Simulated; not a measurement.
**Eigenvalues along a path: Rh (triangular monolayer)**

```yaml
crystal:
  lattice:
    - [2.42391, 0.00000, 0.00000]
    - [-1.21195, 2.09917, 0.00000]
    - [0.00000, 0.00000, 16.00000]
  atoms:
    - { symbol: Rh, position: [0.00000, 0.00000, 0.50000] }
```

The layer was relaxed from a prototype, whose stability wasn't tested.

Computed with an electronic-structure code; functional PBE, scalar-relativistic. Settings: a Γ-centred 18×18×1 k mesh, Fermi–Dirac smearing of 0.02 eV, no spin polarisation. Methods: LAPW: all electrons, basis error target 1 meV/atom.

This run: both vectors of the relaxed plane scaled by 0.95.

Path points, in fractions of the reciprocal vectors: Γ (0.000, 0.000, 0.000), M (0.500, 0.000, 0.000), K (0.333, 0.333, 0.000). Levels in eV from the Fermi level; bands 13 to 19, counted from the lowest band of the run. The gap is zero.

```
# k(1/Å) point b13 b14 b15 b16 b17 b18 b19
0.000 Γ -6.38 -2.78 -2.78 -2.31 0.94 0.94 1.32
0.374 - -5.64 -3.18 -2.16 -1.98 -0.83 0.78 3.01
0.748 - -5.30 -2.59 -2.30 -0.92 -0.49 0.41 5.05
1.122 - -6.13 -3.81 -0.64 0.07 1.57 1.94 7.59
1.497 M -6.49 -4.24 -0.13 -0.07 2.61 4.53 9.70
1.713 - -6.18 -4.14 -0.38 -0.11 1.46 5.74 10.04
1.929 - -5.30 -3.85 -1.13 -0.17 -0.09 7.57 10.94
2.145 - -4.06 -3.38 -2.01 -1.64 -0.08 9.42 11.21
2.361 K -2.83 -2.83 -2.78 -2.78 -0.10 11.29 11.29
2.793 - -4.22 -3.50 -2.25 -1.36 -0.05 6.28 9.43
3.225 - -4.25 -3.58 -2.86 -0.85 -0.07 1.38 5.89
3.657 - -5.40 -3.37 -1.95 -1.80 -1.11 0.70 3.31
4.089 Γ -6.38 -2.78 -2.78 -2.31 0.94 0.94 1.32
```

Cost: the run behind this needed 26 s of wall time on 2 threads of Intel Xeon at 2.7 GHz, with a peak memory of 0.58 GiB. Launch command: `dft run input.yaml --threads 2 --pin off --max-ram 4096MiB --backend cpu --events-out ev --progress --plain --runs-dir out`. The host was shared, so the time is rough. The program was a development build.
